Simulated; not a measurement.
Computed with DFT PBE, scalar-relativistic, plane waves, PAW. Each cell gets a short relaxation within its symmetry: 420 eV, a coarse mesh through Γ, smearing of 0.2 eV, at most 16 steps to 0.08 eV/Å and 0.8 GPa. Magnetic atoms start with parallel moments. Energies are free energies per atom, good to about 0.1 eV/atom between metallic cells, end volumes are rough, and groups of ends are read at 0.1 Å.

Two trial cells of MnB₃C₃, not yet relaxed:

Cell 1.

```xyz
7
Lattice="4.7200 0.0000 0.0000 -2.3600 4.0876 0.0000 0.0000 0.0000 3.6500" Properties=species:S:1:pos:R:3 pbc="T T T"
Mn    0.0000    0.0000    0.0000
B     1.5733    0.0000    1.8250
B    -0.7867    1.3625    1.8250
B     1.5733    2.7251    1.8250
C     0.7867    1.3625    1.8250
C    -1.5733    2.7251    1.8250
C     3.1467    0.0000    1.8250
```

Cell 2.

```xyz
7
Lattice="4.3475 0.0000 0.0000 -2.1737 3.7650 0.0000 0.0000 0.0000 4.7509" Properties=species:S:1:pos:R:3 pbc="T T T"
Mn    0.0000    0.0000    0.0000
B     2.1737    0.0000    2.3754
B    -1.0869    1.8825    2.3754
B     1.0869    1.8825    2.3754
C     0.0000    2.5100    2.3754
C     2.1737    1.2550    2.3754
C     0.0000    0.0000    2.3754
```

Task: Does the order of the two change on relaxation?

Result: As given, cell 1 is lower by 2.37 eV/atom. Relaxed, cell 1 is lower by 1.04 eV/atom, so the order holds. Cell 1 goes from P-62m at 10.1 Å³/atom to P-62m at 8.3 Å³/atom and gains 0.12 eV/atom. Cell 2 goes from P6/mmm at 11.1 Å³/atom to P6/mmm at 12.3 Å³/atom and gains 1.45 eV/atom. The closest pair in cell 2 goes from B–C at 1.26 Å to B–C at 1.47 Å. At the end: the shortest distance is 1.57 Å (B–C) in cell 1 and 1.47 Å (B–C) in cell 2.

No dispersion correction is applied, so the spacing and binding between layers, chains or molecules are poorly described (P6/mmm), and this can change margins and order among such cells. Other magnetic orders may lie lower.

Timing: of two of the runs behind this (PBE cell relaxation; inputs of 7 atoms), the shorter took 38 s of wall time and the longer 44 s, on one thread of Arm Neoverse V2. Launch command: `dft run input.yaml --threads 1 --pin off --max-ram 2560MiB --backend cpu --events-out ev --progress --plain --runs-dir out`. The hosts were shared, and the program was a development build.
